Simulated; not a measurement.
## AlCrO3: stable or not

The structure comes from a generated guess, relaxed at this level; another structure or a mixture of phases may lie lower.

These are results of DFT PBE, scalar-relativistic, plane waves, PAW, not measurements. Plane waves to 420 eV, a 6×6×6 mesh through Γ for the 10-atom cell and 0.02 eV Gaussian smearing; collinear spin.

```cif
data_structure
_symmetry_space_group_name_H-M 'R32:H'
_symmetry_Int_Tables_number 155
_cell_length_a 4.9136
_cell_length_b 4.9136
_cell_length_c 13.4035
_cell_angle_alpha 90.000
_cell_angle_beta 90.000
_cell_angle_gamma 120.000
_cell_volume 280.25
loop_
_atom_site_label
_atom_site_type_symbol
_atom_site_symmetry_multiplicity
_atom_site_Wyckoff_symbol
_atom_site_fract_x
_atom_site_fract_y
_atom_site_fract_z
_atom_site_occupancy
Al1 Al 6 c 0.66667 0.33333 0.73207 1
Cr1 Cr 6 c 0.33333 0.66667 0.76688 1
O1 O 9 d 0.31707 0.31707 0.00000 1
O2 O 9 e 0.37176 0.03843 0.83333 1
```

**Question.** These tests were run: phonons on a 2×2×2 q mesh; elastic tensor. What do they show?

**Answer.**

```tsv
test	result
phonons on a 2×2×2 q mesh	no imaginary mode on the mesh
elastic tensor	least eigenvalue 126 GPa
```

It fails none of these tests. Whether a mixture of other phases lies lower isn't tested here.

No Hubbard U is applied to the 3d shell of Cr. Another magnetic order may lie lower. The run for the phonons used a 6×6×6 k mesh. The run for the elastic tensor used a 6×6×6 k mesh. The cell carries site moments Cr 2.4 (×2) μB.

Wall times, where recorded: PBE single point (10 atoms), 5.5 s; PBE cell relaxation (2 runs, 10 atoms), 14 to 34 s each; PBE elastic-constant run (10 atoms), 3.3 min; PBE phonon run, 13 min. They ran on 4 threads of Intel Xeon 6975P-C (Granite Rapids). The times give a sense of scale, and aren't a controlled comparison. The hosts were shared with other jobs. The program was a development build.
